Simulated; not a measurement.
# FeGe (CsCl type): a single-point run

Wanted: a converged single-point run for FeGe (CsCl type), and a check of what comes out. The structure is shown as the input types it.

Method: DFT, r2SCAN, PAW with the program's default frozen-core files, scalar-relativistic.

### 1 The starting structure

The structure is cubic, space group Pm-3m (No. 221). Conventional cell: a = 2.858 Å, b = 2.858 Å, c = 2.858 Å, α = 90.00°, β = 90.00°, γ = 90.00°. Around Fe (site symmetry m-3m) lie 8 Ge at 2.47 Å. Around Ge (site symmetry m-3m) lie 8 Fe at 2.47 Å.

As a file:

```
Fe Ge
1.0
     2.85786    0.00000    0.00000
     0.00000    2.85786    0.00000
     0.00000    0.00000    2.85786
Fe Ge
1 1
Cartesian
  0.0000 0.0000 0.0000
  1.4289 1.4289 1.4289
```

### 2 Input and run

input.yaml

```yaml
crystal:
  lattice:
    - [2.8578557544, 0.0, 0.0]
    - [0.0, 2.8578557544, 0.0]
    - [0.0, 0.0, 2.8578557544]
  atoms:
    - { symbol: Fe, position: [0.0, 0.0, 0.0], spin: 2.5 }
    - { symbol: Ge, position: [0.5, 0.5, 0.5] }
magnetization:
  spin_polarized: true
kpoints:
  mp_grid: { grid: [14, 14, 14] }
  band_path:
    path:
      - [0.0, 0.0, 0.0]
      - [0.0, 0.5, 0.0]
      - [0.5, 0.5, 0.0]
      - [0.0, 0.0, 0.0]
      - [0.5, 0.5, 0.5]
      - [0.0, 0.5, 0.0]
      - [0.5, 0.5, 0.5]
      - [0.5, 0.5, 0.0]
    npoints: 8
scf:
  occupations: { method: gaussian, width: 5.0 }
  max_iter: 80
hamiltonian:
  xc: r2scan
  pseudopotentials: { kind: paw }
output:
  forces: true
  stress: true
  eigenvalues: true
  populations: true
```

Command:

```sh
dft run input.yaml --threads 1 --pin off --max-ram 3072MiB --backend cpu --events-out ev --progress --plain --runs-dir out
```

Q: Will this input give a usable result? If not, why, and what should change?

The run converged and reported no error, with warnings (seeded moment not kept, stability check not made). It gives a pressure of 64 GPa, which is large; a structure far from rest gives such values too, whatever the setting.

The suspect setting: scf.occupations.method is gaussian; scf.occupations.width is 5.0. Occupations are smeared over electronvolts, wider than many features of the bands.

To check: set scf.occupations.method to fermi_dirac and scf.occupations.width to 0.1.

Of two timed runs behind this (inputs of 2 atoms), the shorter took 53 s of wall time and the longer 90 s, on one thread of Arm Neoverse V1. The hosts were shared, so the times are rough. The program was a development build.
